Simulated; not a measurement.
LiGaO2 as one 4-atom ordering (R-3m) on the rocksalt lattice was relaxed with 4 functionals in a PAW code, cell and atoms free, the symmetry of the start kept (meshes: PBE 10×10×10, r2SCAN 10×10×10, PBEsol 10×10×10, LDA 10×10×10). (Calculated; spin-unpolarised; the phase may be known or hypothetical.)

The LDA result:
```cif
data_structure
_symmetry_space_group_name_H-M 'R-3m:H'
_symmetry_Int_Tables_number 166
_cell_length_a 2.8803
_cell_length_b 2.8803
_cell_length_c 14.1750
_cell_angle_alpha 90.000
_cell_angle_beta 90.000
_cell_angle_gamma 120.000
_cell_volume 101.84
loop_
_atom_site_label
_atom_site_type_symbol
_atom_site_symmetry_multiplicity
_atom_site_Wyckoff_symbol
_atom_site_fract_x
_atom_site_fract_y
_atom_site_fract_z
_atom_site_occupancy
Li1 Li 3 a 0.00000 0.00000 0.00000 1
Ga1 Ga 3 b 0.33333 0.66667 0.16667 1
O1 O 6 c 0.00000 0.00000 0.24249 1
```

Space group R-3m (No. 166), trigonal; a = 2.880 Å, c = 14.175 Å in the conventional setting, 8.49 Å³ an atom. Li is surrounded by 6 O at 2.10 Å; Ga is surrounded by 6 O at 1.98 Å; O is surrounded by 3 Ga at 1.98 Å and 3 Li at 2.10 Å.

(1) Order the functionals by the relaxed volume, smallest first.
A. r2SCAN
B. PBE
C. LDA
D. PBEsol

(2) What lattice does r2SCAN give?

(3) What lattice does PBE give?

(4) Held at the r2SCAN cell, what mean stress do LDA and PBE find, and does its sign point to their own minimum?

Results:

(1) C (8.49 Å³/atom), A (8.79 Å³/atom), D (8.84 Å³/atom), B (9.16 Å³/atom).

(2) a = 2.908 Å, c = 14.407 Å; the volume differs by +3.6 % from LDA's. Around Li lie 6 O at 2.14 Å; around Ga lie 6 O at 2.00 Å; around O lie 3 Ga at 2.00 Å and 3 Li at 2.14 Å.

(3) a = 2.947 Å, c = 14.623 Å; the volume differs by +8.0 % from LDA's. Li is surrounded by 6 O at 2.17 Å; Ga is surrounded by 6 O at 2.02 Å; O is surrounded by 3 Ga at 2.02 Å and 3 Li at 2.17 Å.

(4) Yes. LDA -4.99 GPa, and its relaxed volume is -3.5 % from r2SCAN's; PBE +7.53 GPa, and its relaxed volume is +4.2 % from r2SCAN's. Compression counts positive, so a positive stress asks for a larger cell.

Wall time of the runs with 4 atoms in the input: LDA single point, 4.9 s; PBE band structure, 5.5 s; LDA relaxation, 28 s; PBEsol relaxation, 34 s; r2SCAN relaxation, 48 s; PBE relaxation, 59 s. They ran on 2 threads of Arm Neoverse N1. Launch command: `dft run input.yaml --threads 2 --pin off --max-ram 2211MiB --backend cpu --events-out ev --progress --plain --runs-dir out`. This isn't a like-for-like benchmark. The hosts were shared with other jobs. The program was a development build.
